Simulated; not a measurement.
**Zn started midway between two neighbours in chalcopyrite CuGaSe2, 65 atoms, charge +2**

All numbers come from an electronic-structure code (PAW, plane waves, no spin–orbit coupling) at the single k point (¼, ¼, ¼) without its symmetry partners. The atoms were relaxed with PBEsol in a fixed cell; other functionals are single points on those atoms unless said otherwise. The valence top and gap of the host come from the perfect supercell at Γ, which can miss a band edge that doesn't fold there, PBEsol gap 0.10 eV, HSE06 gap 1.39 eV. The charge correction uses an assumed dielectric constant of 11.

Relaxed structure:

```xyz
65
Lattice="11.1397 -0.0001 0.0000 -0.0001 11.1397 0.0000 0.0000 0.0000 11.0709" Properties=species:S:1:pos:R:3 pbc="T T T"
Cu    0.0108    0.0066    0.0061
Cu   11.1248    5.5552   11.0412
Cu    5.5846    0.0311    0.1335
Cu    5.5986    5.5871    0.0305
Cu    0.0069    2.7665    2.7781
Cu   11.1234    8.4452    2.8064
Cu    5.5760    2.8938    2.8405
Cu    5.5797    8.2720    2.8115
Cu    2.8332    0.0376    8.2476
Cu    2.7848    5.6237    8.3714
Cu    8.3954   11.1340    8.3589
Cu    8.3652    5.5982    8.3412
Cu    2.8392    2.9363    5.5006
Cu    2.8357    8.2833    5.5395
Cu    8.4239    2.7248    5.6251
Cu    8.4741    8.5042    5.5051
Ga    0.0998    0.0384    5.5575
Ga    0.0049    5.6006    5.5874
Ga    5.6199   11.0948    5.5928
Ga    4.3959    4.3724    4.3322
Ga    2.7800   11.1081    2.7587
Ga    2.6119    5.7886    2.6034
Ga    8.3444    0.0482    2.8125
Ga    8.4303    5.6290    2.7563
Ga    2.7853    2.7379    0.0087
Ga    2.8062    8.4373   11.0296
Ga    8.3855    2.8207    0.0163
Ga    8.3882    8.3926    0.0255
Ga    0.0245    2.8139    8.3282
Ga    0.0284    8.3876    8.3307
Ga    5.6199    2.6980    8.4003
Ga    5.6079    8.4352    8.4017
Se    1.3485    1.3689    1.3979
Se    1.2111    7.1096    1.2490
Se    6.9094    1.4822    1.4413
Se    6.9531    6.9562    1.3888
Se    1.5182    1.4988    6.9017
Se    1.4546    6.9648    6.9499
Se    7.0323    1.3577    6.9641
Se    7.2054    7.2342    7.0685
Se    4.1512    4.2536    1.3842
Se    4.2462    9.7063    1.4455
Se    9.8324    4.1872    1.4028
Se    9.7735    9.8163    1.4149
Se    4.1929    1.3695    4.1754
Se    4.1656    6.8753    4.1345
Se    9.7908    1.4262    4.1883
Se    9.7843    7.0380    4.1812
Se    1.3690    4.2053    4.0693
Se    1.4451    9.6781    4.1825
Se    7.1015    4.1608    4.2472
Se    6.9574    9.6917    4.1378
Se    4.1855    1.2836    9.7378
Se    4.2045    6.9366    9.7207
Se    9.7686    1.3679    9.7031
Se    9.7621    6.9519    9.7033
Se    4.2369    4.2267    7.0512
Se    4.1465    9.7060    6.9198
Se    9.7100    4.1955    6.9560
Se    9.7896    9.8241    6.9435
Se    1.4291    4.2230    9.7187
Se    1.4196    9.8676    9.6518
Se    6.9738    4.2343    9.7066
Se    6.9810    9.8673    9.7851
Zn    6.1179    5.4753    6.0822
```

Chemical potentials μ are those of reference phases of the elements at zero temperature by the same functional (the usual solids, diamond for C, grey Sn, and the molecules H2, N2, O2, F2, Cl2, Br2 and S8).

```tsv
functional	E(defect) − E(host) − Σ nμ + q·E_VBM (eV)	monopole (eV)	alignment (eV)	formation energy at E_F = VBM (eV)	moment (μB)	wall time, shared host
PBEsol	1.19	0.67	0.09	1.95	0 (no spin)	12 s on NVIDIA GB200 (relaxation)
HSE06	0.58	0.67	0.11	1.36	0 (no spin)	51 s on NVIDIA GB200
```

HSE06 one-electron levels near the gap (the ten most localised at most), from the host's valence top, not corrected for the charge's images:

| level (eV) | spin | filling | atoms sharing it | element of the atom with most weight |
| --- | --- | --- | --- | --- |
| -0.18 | both | 2.00 | 45.0 | spread |
| -0.11 | both | 2.00 | 47.0 | spread |
| 0.86 | both | 0.00 | 13.5 | Ga |

The runs had no spin polarisation though PBEsol leaves holes or close levels at the Fermi level; a state of higher spin may be lower.

All elements are taken at their own reference at once; growth conditions shift these energies, within the limits that competing phases set.

One k point and a cell of this size can leave errors of several tenths of an eV in such numbers.
